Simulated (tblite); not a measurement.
Settings test, tblite on ZrS2

Simulated with tblite 0.8.0. This is a test of settings. The cell was built from a prototype and was relaxed with r2SCAN+rVV10 in plane waves (unnamed code). Not every such cell is a known phase. All runs are without spin polarisation.

Space group P-3m1 (No. 164), trigonal; a = 3.674 Å, c = 5.857 Å in the conventional setting, 22.83 Å³ an atom. Around Zr lie 6 S at 2.57 Å; around S lie 3 Zr at 2.57 Å.

The base run uses GFN1-xTB on a cluster of 54 atoms.

```python
import json
from ase import Atoms
from ase.build import make_supercell
from ase.units import Bohr, GPa, Hartree
from tblite.interface import Calculator

atoms = Atoms(['Zr', 'S', 'S'],
              cell=[[3.674399, 0.0, 0.0], [-1.8372, 3.182123, -0.0], [0.0, -0.0, 5.856856]],
              scaled_positions=[[0.0, 0.0, -0.0], [0.333333, 0.666667, 0.246232], [0.666667, 0.333333, 0.753768]],
              pbc=True)
cluster = make_supercell(atoms, [[3, 0, 0], [0, 3, 0], [0, 0, 2]])
calc = Calculator('GFN1-xTB', cluster.numbers, cluster.positions / Bohr, lattice=cluster.cell[:] / Bohr, periodic=cluster.pbc)
calc.set('temperature', 0.02 / Hartree)
calc.set('max-iter', 150)
res = calc.singlepoint()
levels = res.get('orbital-energies') * Hartree
nv = round(res.get('orbital-occupations').sum() / 2)
cells = len(cluster) // len(atoms)
out = {'energy_per_cell': res.get('energy') * Hartree / cells, 'homo': levels[nv - 1], 'lumo': levels[nv],
       'stress': (-res.get('virial') * Hartree / cluster.get_volume() / GPa).tolist(), 'charges': res.get('charges')[:len(atoms)].tolist(), 'electrons': 2 * nv / cells}
json.dump(out, open('results.json', 'w'))
for key, value in out.items():
    print(key, value)
```

Command: `python run.py`. It took 6.2 s on 1 thread of Arm Neoverse N1, with other jobs on the host, peak memory 0.12 GiB.

It converged with a gap of 0.70 eV and a pressure of -1.10 GPa (positive in compression). xTB was fitted to molecules, so gaps, charges and pressures of solids can be far off.

Each further run moved one setting: mixer-damping (damping of the charge mixer); temperature (electronic temperature in eV); max-iter (limit on cycles); cluster (size of the cluster in conventional cells). Changes are from the base run, which isn't itself converged in every setting; energies of another Hamiltonian, functional, basis or charge aren't compared, and those at a high electronic temperature are mostly its entropy term.

| setting | how it ended | gap change (eV) | energy change (meV/atom) | pressure change (GPa) | time (s) |
| --- | --- | --- | --- | --- | --- |
| mixer-damping = 0.1 | converged | 0.00 | 0.0 | 0.00 | 6.6 |
| temperature = 0.001 | converged | 0.00 | 0.0 | 0.00 | 6.1 |
| mixer-damping = 0.7 | converged | 0.00 | 0.0 | 0.00 | 6.2 |
| max-iter = 5 (poor on purpose) | not converged | – | – | – | 5.3 |
| cluster = 1x1x1 (poor on purpose) | converged | -0.56 | 2905.8 | 14.30 | 1.3 |
| cluster = 4x4x3 | converged | -0.01 | -9.9 | -0.20 | 34 |

mixer-damping = 0.1 changes nothing that matters here. temperature = 0.001 changes nothing that matters here. mixer-damping = 0.7 changes nothing that matters here. With max-iter = 5 the cycle ended unconverged.

The end of the log, shortened, for max-iter = 5:

```
------------------------------------------------------------
  cycle        total energy    energy error   density error
------------------------------------------------------------
      1     -144.7142776514  -1.4480320E+02   1.0970859E+00
      2      71.72015021501   2.1643443E+02   3.2648831E+00
      3     -149.2714569282  -2.2099161E+02   8.1772502E-01
      4     -158.3036347342  -9.0321778E+00   3.8633221E-01
      5     -159.2001512837  -8.9651655E-01   3.1450990E-01
------------------------------------------------------------
 total:                                   4.219 sec
tblite.exceptions.TBLiteRuntimeError: SCF not converged in 5 cycles
```
